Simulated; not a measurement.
Computed with an electronic-structure code, DFT PBE, scalar-relativistic, plane waves, PAW. Settings: cutoff 420 eV, Γ-centred meshes spaced at most about 0.3 Å⁻¹, and about 0.25 Å⁻¹ or finer for metals (2π included), Gaussian smearing. Spin is collinear in cells that carry moments; the others ran without spin or lost their moments.

All energies are static (0 K, no zero-point motion).

Two relaxed structures of Cd₃InO:

A. (parallel moments up to 1.2 μB) Space group Pm-3m (No. 221), cubic, a = 5.459 Å. Cd is surrounded by 2 In at 2.73 Å, 4 O at 3.86 Å and 8 Cd at 3.86 Å; In is surrounded by 6 Cd at 2.73 Å; O has 12 Cd at 3.86 Å (long against covalent radii, as for large ions).

B. (no moments) Space group Pm-3m (No. 221), cubic, a = 4.724 Å. Cd is surrounded by 2 O at 2.36 Å, 4 In at 3.34 Å and 8 Cd at 3.34 Å; around In lie 12 Cd at 3.34 Å; O is surrounded by 6 Cd at 2.36 Å.

Task: Which arrangement of the elements on these sites is preferred, and by what margin?

Result: B is lower, by 0.76 eV/atom. The two share one framework of sites and differ in which element sits where. A has the antiperovskite type, space group Pm-3m (No. 221), 32.5 Å³/atom and no gap on its mesh; B has the antiperovskite type, space group Pm-3m (No. 221), 21.1 Å³/atom and no gap. Counting Cd or In atoms around O (for each partner element, those within 1.25 times its shortest distance or 1.15 times the sum of covalent radii, where it is the nearest in units of that sum or under 1.3; the shortest distance is added where it exceeds 1.18 times the sum of covalent radii), A has O 12 from 3.9 Å and B has O 6. Their magnetic states differ too. The denser one is the lower, and pressure would at first widen the difference. Both come from invented guesses. The lowest form computed isn't among them: it has space group Pmmm (No. 47), 22.3 Å³/atom and lies 110 meV/atom below the best shown.

Another magnetic order may lie lower.
